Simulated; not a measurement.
**Bi, simple cubic: geometry optimisation**

Level of theory: DFT, PBEsol, plane waves (420 eV) with PAW, scalar-relativistic. (PAW data from PBE, frozen cores regenerated.)

k-point mesh 10×10×10, Fermi-Dirac smearing 0.1 eV, no spin polarisation. Cell and atoms relax.

Starting structure:

```yaml
crystal:
  lattice:
    - [3.25218, 0.00000, 0.00000]
    - [0.00000, 3.25218, 0.00000]
    - [0.00000, 0.00000, 3.25218]
  atoms:
    - { symbol: Bi, position: [0.00000, 0.00000, 0.00000] }
```

Question: What cell does the relaxation end in?

Answer: Pm-3m with a = 3.222 Å; 33.45 Å³ per atom against 34.40 at the start (-2.7 %).

Question: How much energy does the relaxation gain?

Answer: 4.3 meV per atom.

The PBEsol relaxation behind this needed 2 s on 2 threads of Arm Neoverse V2. The host was shared with other jobs. The program was a development build.
